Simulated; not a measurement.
What a change of settings does to a run on TiC

The cell was built from the WC type and relaxed in the same program; it needn't be a known or the stable phase. The listed cell was then made from it by scaling, straining or moving an atom.

First run: DFT, PBE, all-electron PAW with datasets made for the crystal, scalar-relativistic.

Command: `dft run input.yaml --threads 1 --pin off --max-ram 2048MiB --backend cpu --events-out ev --progress --plain --runs-dir out` The run took 2.2 min on 1 thread of Arm Neoverse V1, with other jobs on the host, peak memory 1.6 GiB.

```yaml
crystal:
  lattice:
    - [3.0452841791, 0.0, 0.0]
    - [-1.5226420896, 2.6372934609, 0.0]
    - [0.0, 0.0, 2.6939039114]
  atoms:
    - { symbol: Ti, position: [0.0, 0.0, 0.0] }
    - { symbol: C, position: [0.3497521623, 0.6666666667, 0.5] }
kpoints:
  mp_grid: { grid: [16, 16, 14] }
scf:
  occupations: { method: fermi_dirac, width: 0.08 }
hamiltonian:
  xc: pbe
  pseudopotentials: { kind: all_electron, datasets: crystal }
output:
  forces: true
  stress: true
  eigenvalues: true
  efg: { contact_densities: true }
```

Result: converged; pressure 0.22 GPa; largest force 0.304 eV/Å; no gap on the k mesh; 10 SCF iterations.

The input is then changed:

```diff
@@ -8,5 +8,5 @@
     - { symbol: C, position: [0.3497521623, 0.6666666667, 0.5] }
 kpoints:
-  mp_grid: { grid: [16, 16, 14] }
+  mp_grid: { grid: [11, 11, 9] }
 scf:
   occupations: { method: fermi_dirac, width: 0.08 }
```

**Question.** Predict the outcome of the changed run.

**Answer.** It converged; energy at zero smearing +0.4 meV/atom from the first run; pressure 0.25 GPa; largest force 0.304 eV/Å; no gap on the k mesh; 10 SCF iterations.
